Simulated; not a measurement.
Below is a relaxed structure of PrPb₅. The cell was found from a structure generator's guess, not taken from experiment.

Computed with DFT PBE, scalar-relativistic, plane waves, PAW, and for the lanthanide a 4f-in-core norm-conserving potential. Cutoff 660 eV, Γ-centred mesh, Gaussian smearing, no spin polarisation.

```
Pr Pb
1.0
     5.65485    0.00000    0.00000
    -2.82742    4.89724    0.00000
     0.00000    0.00000    6.83380
Pr Pb
1 5
Cartesian
  0.0000 0.0000 3.4169
  0.0000 3.2648 5.1724
  2.8274 1.6324 5.1724
  2.8274 1.6324 1.6614
  0.0000 3.2648 1.6614
  0.0000 0.0000 0.0000
```

The zero of energy is the elements' standard structures at the same level; no fitted shifts are applied.

Question: Find its symmetry and describe it.

Answer: P6/mmm (No. 191). Conventional cell: a = 5.655 Å, c = 6.834 Å. Pr has 2 Pb at 3.42 Å and 12 Pb at 3.71 Å; Pb on a site of symmetry 3m is surrounded by 8 Pb at 3.26–3.66 Å and 3 Pr at 3.71 Å; Pb on a site of symmetry 6/mmm is surrounded by 2 Pr at 3.42 Å and 12 Pb at 3.66 Å.

Question: How far does it lie from the elements in energy?

Answer: −0.18 eV/atom. It lies below the elements, which doesn't yet make it stable against other compounds or structures.

Question: Is it a metal?

Answer: Yes, bands cross the Fermi level on the 6×6×6 mesh.

The last run used a 6×6×6 mesh for its 6-atom cell and Gaussian smearing of 0.10 eV. Spin–orbit coupling, which can matter for Pb, is left out. A structure relaxed within its symmetry needn't be a true minimum.

The lanthanide is trivalent by construction, without f bands, f moments or other valences. The reference runs of the other elements, and any phases without the lanthanide, used 420 eV, which shifts energies against them by under 10 meV/atom. The lanthanide's reference is the lowest of its hcp, dhcp and fcc cells.

Time and hardware: of two of the runs behind this (PBE cell relaxation; inputs of 6 atoms), the shorter needed 1.8 min of wall time and the longer 1.9 min, on one thread of Intel Xeon Platinum 8488C (Sapphire Rapids). Launch command: `dft run input.yaml --threads 1 --pin off --max-ram 2816MiB --backend cpu --events-out ev --progress --plain --runs-dir out`. The hosts were shared, and the program was a development build.
